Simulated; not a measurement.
## TeIrBr: input and output

Input file of the program:

```yaml
crystal:
  lattice:
    - [6.933121, 0.0, 0.0]
    - [0.0, 7.147246, 0.0]
    - [3.285856, 0.0, 6.973607]
  atoms:
    - { symbol: Te, position: [0.7758, 0.1308, 0.4414] }
    - { symbol: Te, position: [0.7242, 0.6308, 0.0586] }
    - { symbol: Te, position: [0.2242, 0.8692, 0.5586] }
    - { symbol: Te, position: [0.2758, 0.3692, 0.9414] }
    - { symbol: Ir, position: [0.8575, 0.3006, 0.1181] }
    - { symbol: Ir, position: [0.6425, 0.8006, 0.3819] }
    - { symbol: Ir, position: [0.1425, 0.6994, 0.8819] }
    - { symbol: Ir, position: [0.3575, 0.1994, 0.6181] }
    - { symbol: Br, position: [0.767, 0.1026, 0.9163] }
    - { symbol: Br, position: [0.733, 0.6026, 0.5837] }
    - { symbol: Br, position: [0.233, 0.8974, 0.0837] }
    - { symbol: Br, position: [0.267, 0.3974, 0.4163] }
  symmetry: { tolerance: 0.0003 }
kpoints:
  mp_grid: { grid: [4, 4, 4], shift: [0, 0, 0] }
  band_path:
    path:
      - [0.0, 0.0, 0.0]
      - [0.0, 0.5, 0.0]
      - [0.0, 0.5, 0.5]
      - [0.0, 0.0, 0.5]
      - [0.0, 0.0, 0.0]
      - [-0.5, 0.0, 0.0]
      - [-0.5, 0.5, 0.0]
      - [0.0, 0.5, 0.0]
      - [-0.5, 0.5, -0.5]
      - [-0.5, 0.0, -0.5]
      - [0.0, 0.0, 0.0]
    npoints: 6
magnetization:
  spin_polarized: false
scf:
  occupations: { method: cold, width: 0.0359 }
  lower_state_search: "off"
  max_iter: 200
hamiltonian:
  pseudopotentials: { kind: paw }
  xc: pbesol
basis:
  ecutwfc: 420
  fft_grid_basis: typed
output:
  forces: true
  stress: true
  eigenvalues: true
  bader: true
  populations: true
  elf: true
  write_potential: true
  volumetric_format: npy
  dos:
    e_range: [-12, 8]
    de: 0.05
    projected: { site_lists: { Br: [Br], Ir: [Ir], Te: [Te] } }
checkpoint:
  read: saved_state
```

The run starts from an earlier solution of this cell. 

Parts of the output:

```
Pseudopotentials: kind: paw
Pseudopotential: Te, paw, valence charge 16, recommended cutoff 420 eV (normal), Te.paw
Pseudopotential: Ir, paw, valence charge 17, recommended cutoff 420 eV (normal), Ir.paw
Pseudopotential: Br, paw, valence charge 7, recommended cutoff 420 eV (normal), Br.paw
Functional definition: PBEsol
  exchange = pbesol_x
  correlation = pbesol_c
Crystal: 12 atoms, lattice volume = 345.561 Å³
Basis set: ecut = 420 eV, 6751 PW (Γ), exchange–correlation on 96×96×108 points (8 copies of the dense FFT grid, shifted against one another)
Bands: 96, of which v1, the nominal top of the filled ones, is band 80 counted from 1 (79 counted from 0)
Symmetry: 4 space group operations
Space group: P21/c (ITA 14), of the structure as read, at distance tolerance 2.1e-3 Å
k-points: 30 of 64
Initial density: read from a saved state, or passed on in memory by an earlier SCF of this step, an earlier step, the calling program or the single point that the run made first
Functional: x = pbesol(κ = 0.804, μ = 0.1235), c = pbesol(β = 0.046)
SCF iter   1: F=—  Δρ=1.86e-3  dr2=1.94e-2
SCF iter   2: F=—  S|Δr|=    0.00e0  Δρ=1.06e-3  dr2=2.99e-3
SCF iter   3: F=—  S|Δr|=    0.00e0  Δρ=3.35e-4  dr2=7.30e-4
SCF iter   4: F=—  S|Δr|=    0.00e0  Δρ=1.16e-4  dr2=7.31e-5
SCF iter   5: F=—  S|Δr|=    0.00e0  Δρ=1.98e-5  dr2=3.34e-6
SCF iter   6: F=-85743.9324 eV  S|Δr|=    0.00e0  Δρ=5.49e-6  dr2=9.29e-8
Free energy (F): -85743.9324 eV
Harris-Foulkes:  -85743.9324 eV  (|F-HF|=1.29e-8)
Internal energy: -85743.9319 eV  (E = F + TS)
E sigma→0 (E₀):  -85743.9323 eV
Entropy (-TS):   -0.0005 eV (-0.041 meV/atom)
Fermi energy:    8.2153 eV
--- Per-component energies (eV) ---
  E_band       = -2500.9662
  E_kinetic    = 3740.6869
  E_local      = -17418.8911  (includes V_loc(G=0)·N_el)
  E_nonlocal   = -637.3001
  E_hartree    = 8169.2909
  E_xc         = -2589.6623
  E_vxc        = -2010.0431  (∫ρ·V_xc dr)
  E_paw        = -63511.1333  (= ΣΔE_a)
  E_vpaw       = -2514.0255  (= ΣTr[D̂ρ^β])
  E_aug_tail   = -0.0005  (compensation charges beyond the density's cutoff)
  E_ewald      = -13499.8520
  E_core_change = 2.9295  (= ΣΔE_core)
  E_smearing   = -0.0005  (= −TS)
--- Forces (eV/Å), atoms counted from 1 ---
  atom   1  Te    -1.3970     0.0508    -0.3110
  atom   2  Te     1.3970     0.0508     0.3110
  atom   3  Te     1.3970    -0.0508     0.3110
  atom   4  Te    -1.3970    -0.0508    -0.3110
  atom   5  Ir     1.0442     0.6990    -0.5103
  atom   6  Ir    -1.0442     0.6990     0.5103
  atom   7  Ir    -1.0442    -0.6990     0.5103
  atom   8  Ir     1.0442    -0.6990    -0.5103
  atom   9  Br    -0.2899    -0.0205    -0.2147
  atom  10  Br     0.2899    -0.0205     0.2147
  atom  11  Br     0.2899     0.0205     0.2147
  atom  12  Br    -0.2899     0.0205    -0.2147
--- Stress (GPa, compression-positive) ---
       -5.3418       0.0000       2.1526
        0.0000      -4.8297       0.0000
        2.1526       0.0000      -4.6342
  P = ⅓ Tr σ = -4.9352 GPa (-49.352 kbar)
--- Löwdin populations: 12 sites ---
  site symbol       q [e]
     0     Te     15.7512
     1     Te     15.7512
     2     Te     15.7512
     3     Te     15.7512
     4     Ir     16.7713
     5     Ir     16.7713
     6     Ir     16.7713
     7     Ir     16.7713
     8     Br      7.2113
     9     Br      7.2113
    10     Br      7.2113
    11     Br      7.2113
  spilling = 0.0067 (of n_electrons = 160.0000)
--- Bader charges: 12 sites ---
  site symbol  charge [e]  shift [e]
     0     Te      0.4319     0.0002
     1     Te      0.4319     0.0002
     2     Te      0.4318     0.0002
     3     Te      0.4318     0.0002
     4     Ir     -0.1306     0.0018
     5     Ir     -0.1306     0.0018
     6     Ir     -0.1306     0.0018
     7     Ir     -0.1305     0.0018
     8     Br     -0.3013     0.0015
     9     Br     -0.3013     0.0015
    10     Br     -0.3013     0.0015
    11     Br     -0.3013     0.0015
```

Origin: a known structure type with other elements, at an estimated volume, so it need not be a known compound. Caveats: many states at the Fermi level without spin polarisation, so a magnetic state may lie lower.

Run time: the run behind this (12 atoms in its input) took 2.3 min (wall time) on one thread (processor not recorded). The program was a development build.
